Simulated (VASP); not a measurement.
# Ba2S3 (Immm) in VASP: single point with PBE

Aim: the single point of Ba2S3 with PBE.

Program: VASP 6.6.1. These are calculated values, not measurements. Logs are shortened: lines on timing, memory, paths and dates and some standing lists are left out, and cuts for length are marked.

## (1) The structure

Symmetry: Immm, No. 71, orthorhombic system. The conventional cell has a = 4.533 Å, b = 7.516 Å, c = 9.391 Å, α = 90.00°, β = 90.00°, γ = 90.00°. S (site symmetry mmm) has 4 S at 3.18 Å and 4 Ba at 3.44 Å as nearest neighbours. Around S (site symmetry m2m) lie 3 S at 3.05 to 3.18 Å and 6 Ba at 3.42 to 3.45 Å. Around Ba (site symmetry mm2) lie 8 S at 3.42 to 3.45 Å.

The cell was built by a generator and needn't be a form met in nature.

## (2) Single point, PBE

INCAR

```
PREC = Accurate
ENCUT = 520
EDIFF = 1E-6
ISMEAR = -1
SIGMA = 0.1
LREAL = F
LASPH = T
NELM = 100
ALGO = Fast
ISIF = 2
LWAVE = F
LCHARG = T
GGA = PE
LELF = T
LVHAR = T
NBANDS = 27
```

KPOINTS

```
Automatic mesh
0
Gamma
  8 8 8
```

POSCAR

```
Ba2S3
1.0
   -2.2666760000      3.7580360000      4.6955460000
    4.5333520000      0.0000000000      0.0000000000
    2.2666760000      3.7580360000     -4.6955460000
S Ba
3 2
Direct
    0.0000000000      0.0000000000      0.0000000000
    0.7032000000      0.5000000000      0.7032000000
    0.2968000000      0.5000000000      0.2968000000
    0.7245000000      0.2245000000      0.2755000000
    0.2755000000      0.7755000000      0.7245000000
```

Potentials or basis: VASP PAW PBE potentials, release 64 (S, Ba_sv).

Started as:

```sh
$ cat potpaw_PBE.64/S/POTCAR potpaw_PBE.64/Ba_sv/POTCAR > POTCAR
$ mpirun -np 1 vasp_std > vasp.out
```

OUTCAR:

```text
PREC = Accurate
   ENCUT = 520
   EDIFF = 1E-6
   ISMEAR = -1
   LREAL = F
   LASPH = T
   NELM = 100
   ISIF = 2
   GGA = PE

 ion  position               nearest neighbor table
   1  0.000  0.000  0.000-   5 3.44   4 3.44   5 3.44   4 3.44
   2  0.703  0.500  0.703-   5 3.42   4 3.42   4 3.45   4 3.45   5 3.45   5 3.45
   3  0.297  0.500  0.297-   5 3.42   4 3.42   5 3.45   4 3.45   5 3.45   4 3.45
   4  0.724  0.224  0.276-   3 3.42   2 3.42   1 3.44   1 3.44   3 3.45   2 3.45   2 3.45   3 3.45
                             5 4.22   5 4.41   5 4.41   5 4.41   5 4.41
   5  0.276  0.776  0.724-   3 3.42   2 3.42   1 3.44   1 3.44   2 3.45   3 3.45   2 3.45   3 3.45
                             4 4.22   4 4.41   4 4.41   4 4.41   4 4.41

  LATTYP: Found a body centered orthorhombic cell.
 ALAT       =     4.5333520000
 B/A-ratio  =     1.6579502320
 C/A-ratio  =     2.0715558818

  Lattice vectors:

 A1 = (  -2.2666760000,   3.7580360000,   4.6955460000)
 A2 = (   2.2666760000,  -3.7580360000,   4.6955460000)
 A3 = (   2.2666760000,   3.7580360000,  -4.6955460000)

Analysis of symmetry for initial positions (statically):
=====================================================================
 Subroutine PRICEL returns:
 Original cell was already a primitive cell.

 Routine SETGRP: Setting up the symmetry group for a
 body centered orthorhombic supercell.

 Subroutine GETGRP returns: Found  8 space group operations
 (whereof  8 operations were pure point group operations)
 out of a pool of  8 trial point group operations.

The static configuration has the point symmetry D_2h.

Analysis of symmetry for dynamics (positions and initial velocities):
=====================================================================
 Subroutine PRICEL returns:
 Original cell was already a primitive cell.

 Routine SETGRP: Setting up the symmetry group for a
 body centered orthorhombic supercell.

 Subroutine GETGRP returns: Found  8 space group operations
 (whereof  8 operations were pure point group operations)
 out of a pool of  8 trial point group operations.

The dynamic configuration has the point symmetry D_2h.

 Subroutine INISYM returns: Found  8 space group operations
 (whereof  8 operations are pure point group operations),
 and found     1 'primitive' translations

----------------------------------------------------------------------------------------

                                     Primitive cell

  volume of cell :     159.9913

  direct lattice vectors                    reciprocal lattice vectors
    -2.266676000  3.758036000  4.695546000     0.000000000  0.133048220  0.106483889
     4.533352000  0.000000000  0.000000000     0.220587327  0.000000000  0.106483889
     2.266676000  3.758036000 -4.695546000     0.000000000  0.133048220 -0.106483889

  length of vectors
     6.427192770  4.533352000  6.427192770     0.170413167  0.244944050  0.170413167

  position of ions in fractional coordinates (direct lattice)
     0.000000000  0.000000000  0.000000000
     0.703200000  0.500000000  0.703200000
     0.296800000  0.500000000  0.296800000
     0.724500000  0.224500000  0.275500000
     0.275500000  0.775500000  0.724500000

  ion indices of the primitive-cell ions
   primitive index   ion index
                 1           1
                 2           2
                 3           3
                 4           4
                 5           5

----------------------------------------------------------------------------------------

 KPOINTS: Automatic mesh

Automatic generation of k-mesh.
 Grid dimensions read from file:
 generate k-points for:    8    8    8

 Generating k-lattice:

  Cartesian coordinates                     Fractional coordinates (reciprocal lattice)
     0.000000000  0.016631027  0.013310486     0.125000000  0.000000000  0.000000000
     0.027573416  0.000000000  0.013310486     0.000000000  0.125000000  0.000000000
     0.000000000  0.016631027 -0.013310486     0.000000000  0.000000000  0.125000000

  Length of vectors
     0.021301646  0.030618006  0.021301646

  Shift w.r.t. Gamma in fractional coordinates (k-lattice)
     0.000000000  0.000000000  0.000000000

 Subroutine IBZKPT returns following result:
 ===========================================

 Found     95 irreducible k-points:

 Following reciprocal coordinates:
            Coordinates               Weight
  0.000000  0.000000  0.000000      1.000000
  0.125000  0.000000 -0.000000      4.000000
  0.250000  0.000000 -0.000000      4.000000
  0.375000  0.000000 -0.000000      4.000000
  0.500000  0.000000 -0.000000      2.000000
  0.000000  0.125000 -0.000000      4.000000
[... 16 lines left out ...]
  0.125000  0.375000  0.000000      8.000000
  0.250000  0.375000  0.000000      8.000000
 [... further k-points ...]
   k-points           NKPTS =     95   k-points in BZ     NKDIM =     95   number of bands    NBANDS=     27
   number of dos      NEDOS =    301   number of ions     NIONS =      5
   total plane-waves  NPLWV =  82944
   dimension x,y,z NGX =    48 NGY =   36 NGZ =   48
   dimension x,y,z NGXF=    96 NGYF=   72 NGZF=   96
   ions per type =               3   2
   NGX,Y,Z   is equivalent  to a cutoff of  12.42, 13.20, 12.42 a.u.
   NGXF,Y,Z  is equivalent  to a cutoff of  24.83, 26.40, 24.83 a.u.
 SYSTEM =  unknown system
   PREC   = accura    normal or accurate (medium, high low for compatibility)
   ISTART =      0    job   : 0-new  1-cont  2-samecut
   ICHARG =      2    charge: 1-file 2-atom 10-const
   ISPIN  =      1    spin polarized calculation?
   LNONCOLLINEAR =      F non collinear calculations
   LSORBIT =      F    spin-orbit coupling
   LASPH  =      T    aspherical Exc in radial PAW
   ENCUT  =  520.0 eV  38.22 Ry    6.18 a.u.  11.95  8.43 11.95*2*pi/ulx,y,z
   NELM   =    100;   NELMIN=  2; NELMDL= -5     # of ELM steps
   EDIFF  = 0.1E-05   stopping-criterion for ELM
   LREAL  =      F    real-space projection
   EDIFFG = 0.1E-04   stopping-criterion for IOM
   NSW    =      0    number of steps for IOM
   IBRION =     -1    ionic relax: 0-MD 1-quasi-New 2-CG
   NFREE  =      0    steps in history (QN), initial steepest desc. (CG)
   ISIF   =      2    stress and relaxation
   ISYM   =      2    0-nonsym 1-usesym 2-fastsym
   POTIM  = 0.5000    time-step for ionic-motion
   TEBEG  =    0.0;   TEEND  =   0.0 temperature during run
   PSTRESS=    0.0 pullay stress
   NELECT =      38.0000    total number of electrons
   NUPDOWN=      -1.0000    fix difference up-down
   EMIN   =  10.00;   EMAX   =-10.00  energy-range for DOS
   EFERMI =   0.00;   METHOD = LEGACY
   ISMEAR =    -1;   SIGMA  =   0.10  broadening in eV -4-tet -1-fermi 0-gaus
   EFERMI_NEDOS =   21; number of points for ismear=-14 and -15
   IALGO  =     68    algorithm
   IMIX   =      4    mixing-type and parameters
     AMIX     =   0.40;   BMIX     =  1.00
     AMIX_MAG =   1.60;   BMIX_MAG =  1.00
  volume/ion in A,a.u.               =      32.00       215.93
  Fermi-wavevector in a.u.,A,eV,Ry     =   1.013843  1.915885 13.985113  1.027877
  Thomas-Fermi vector in A             =   2.147035
   LORBIT       =      0    0 simple, 1 ext, 2 COOP (PROOUT), +10 PAW based schemes
   GGA     = PE    functional components
   LHFCALC =     F    Hartree Fock is set to
   AEXX    =    0.0000 exact exchange contribution
   IVDW    =     0    specifies the selected vdW correction
   LEPSILON=     F    determine dielectric tensor
   LRPA    =     F    only Hartree local field effects (RPA)
 non-spin polarized calculation
 RMM-DIIS sequential band-by-band and
  energy-cutoff  :      520.00
  volume of cell :      159.99
 maximum number of plane-waves:      4341
   NGX = 23   NGY = 17   NGZ = 23

 number of electron      37.9999999 magnetization

 Free energy of the ion-electron system (eV)
  ---------------------------------------------------
  ext. energy  EPLUGINS =         0.00000000
  ---------------------------------------------------
  free energy    TOTEN  =       -22.15647243 eV

  energy without entropy =      -22.05540354  energy(sigma->0) =      -22.10593798

 E-fermi :   2.7779     XC(G=0):  -8.6267

 val. band max:        2.7756991545   @ k =   0.5000  -0.1250   0.2500
 cond. band min:       2.7780432105   @ k =   0.1250   0.0000   0.1250
 fundamental gap:      0.0023440560
 Fermi energy:         2.7779095846

 k-point     1 :       0.0000    0.0000    0.0000
  band No.  band energies     occupation
      1     -25.2975      2.00000
      2     -25.2500      2.00000
      3     -10.7328      2.00000
      4     -10.5670      2.00000
      5     -10.3994      2.00000
      6     -10.3749      2.00000
[... 19 lines left out ...]
     26       6.6745      0.00000
     27       7.2662      0.00000

 k-point     2 :       0.1250    0.0000   -0.0000
  band No.  band energies     occupation
      1     -25.2958      2.00000
      2     -25.2517      2.00000
      3     -10.7290      2.00000
      4     -10.5792      2.00000
      5     -10.4164      2.00000
      6     -10.3976      2.00000
[... 19 lines left out ...]
     26       6.6960      0.00000
     27       7.1476      0.00000

 k-point     3 :       0.2500    0.0000   -0.0000
  band No.  band energies     occupation
      1     -25.2910      2.00000
      2     -25.2563      2.00000
      3     -10.7269      2.00000
      4     -10.5951      2.00000
      5     -10.5317      2.00000
      6     -10.3925      2.00000
[... 19 lines left out ...]
     26       6.8508      0.00000
     27       7.1166      0.00000

 k-point     4 :       0.3750    0.0000   -0.0000
  band No.  band energies     occupation
      1     -25.2843      2.00000
      2     -25.2627      2.00000
      3     -10.7333      2.00000
      4     -10.6491      2.00000
      5     -10.5688      2.00000
      6     -10.4147      2.00000
[... 19 lines left out ...]
     26       6.7561      0.00000
     27       7.0908      0.00000
[... 516 lines left out ...]
      4     -10.6320      2.00000
      5     -10.6173      2.00000
      6     -10.4748      2.00000
[... 19 lines left out ...]
     26       7.1804      0.00000
     27       7.4816      0.00000

 k-point    23 :       0.1250    0.3750    0.0000
  band No.  band energies     occupation
      1     -25.2717      2.00000
      2     -25.2550      2.00000
      3     -10.8117      2.00000
      4     -10.6770      2.00000
      5     -10.5926      2.00000
      6     -10.4692      2.00000
[... 19 lines left out ...]
     26       7.3209      0.00000
     27       7.3509      0.00000

 k-point    24 :       0.2500    0.3750    0.0000
  band No.  band energies     occupation
      1     -25.2692      2.00000
      2     -25.2575      2.00000
      3     -10.8605      2.00000
      4     -10.6959      2.00000
      5     -10.5669      2.00000
      6     -10.4954      2.00000
[... 19 lines left out ...]
     26       7.1693      0.00000
     27       7.3163      0.00000

 [... further k-points ...]
[... 5 lines left out ...]
  --------------------------------------------------------------------------------------
  -------------------------------------------------------------------------------------
  Total       -2.1318199      0.1102184    -10.4414378     -0.0000000      0.0000000      0.0000000
  in kB      -21.3483651      1.1037433   -104.5621287     -0.0000000      0.0000000      0.0000000
  external PRESSURE =     -41.6022501 kB  Pullay stress =       0.0000000 kB

 VOLUME and BASIS-vectors are now :
 -----------------------------------------------------------------------------
  energy-cutoff  :      520.00
  volume of cell :      159.99
      direct lattice vectors                 reciprocal lattice vectors
    -2.266676000  3.758036000  4.695546000     0.000000000  0.133048220  0.106483889
     4.533352000  0.000000000  0.000000000     0.220587327  0.000000000  0.106483889
     2.266676000  3.758036000 -4.695546000     0.000000000  0.133048220 -0.106483889

 POSITION                                       TOTAL-FORCE (eV/Angst)
 -----------------------------------------------------------------------------------
      0.00000      0.00000      0.00000         0.000000      0.000000      0.000000
      2.26668      5.28530      0.00000         0.000000     -0.629310      0.000000
      2.26668      2.23077      0.00000         0.000000      0.629310      0.000000
     -0.00000      3.75804      2.10830         0.000000      0.000000      0.206203
      4.53335      3.75804     -2.10830         0.000000      0.000000     -0.206203
 -----------------------------------------------------------------------------------
    total drift:                                0.000000     -0.000000      0.000000

  FREE ENERGIE OF THE ION-ELECTRON SYSTEM (eV)
  ---------------------------------------------------
  free  energy   TOTEN  =       -22.1564724258 eV

  energy  without entropy=      -22.0554035355  energy(sigma->0) =      -22.10593798
```

Wall time 3.5 min (1 thread of Intel Xeon 6975P-C (Granite Rapids), shared host); peak memory 0.47 GiB.

Results:

```
Free energy            : -22.1565 eV
Pressure               : -4.2 GPa
Largest force          : 0.629 eV/Å
Band gap on the k mesh : none (metal or under the smearing width)
```

Forces in eV/Å, atoms in the order of the input:
```
S    0.000  0.000  0.000
S    0.000 -0.629  0.000
S    0.000  0.629  0.000
Ba   0.000  0.000  0.206
Ba   0.000  0.000 -0.206
```

Spin-orbit coupling is left out, which matters for the levels of Ba.
